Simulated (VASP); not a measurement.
ThS:

```
Th S
1.0
     1.95700    1.12988    3.39753
    -1.95700    1.12988    3.39753
     0.00000   -2.25975    3.39753
Th S
1 1
Direct
  0.50000 0.50000 0.50000
  0.00000 0.00000 0.00000
```

The cell comes from a database or a generator and needn't be the stable form of this composition.

| Quantity | Value |
| --- | --- |
| Program | VASP 6.6.1 |
| Task | relaxation of shape and atoms at fixed volume |
| Functional | PBEsol |
| Potentials or basis | VASP PAW PBE potentials, release 64 (Th, S) |
| Cutoff | 600 eV |
| k mesh | 10 × 10 × 10 |
| Occupations | gaussian, width 0.05 eV |
| Spin | no spin polarisation |

At the start: pressure 0.3 GPa; volume 22.54 Å³/atom.

Q: Where does the relaxation end?

A: Over 5 steps the energy falls by 3.4 meV/atom; space group Fm-3m (No. 225, to 0.05 Å).

The path:
```csv
step,energy change (eV),largest force (eV/Å),pressure (GPa),volume (Å³)
1,0.0000,0.0000,0.34,45.07
2,-0.0028,0.0000,0.34,45.07
3,-0.0054,0.0000,0.38,45.07
4,-0.0066,0.0000,0.38,45.07
5,-0.0069,0.0000,0.39,45.07
```

Final structure:
```
Th S
1.0
     1.99582    1.15229    3.26665
    -1.99582    1.15229    3.26665
     0.00000   -2.30457    3.26665
Th S
1 1
Cartesian
  0.0000 0.0000 4.9000
  0.0000 0.0000 0.0000
```

Caveat: the PAW data sets were made with another functional, which shifts forces and pressure a little.

Time and hardware: the PBEsol cell relaxation behind this (2 atoms in its input) needed 4.7 min of wall time on one MPI rank of Intel Xeon 6975P-C (Granite Rapids). Command: `mpirun -np 1 vasp_std > vasp.out`. The host was shared with other jobs.
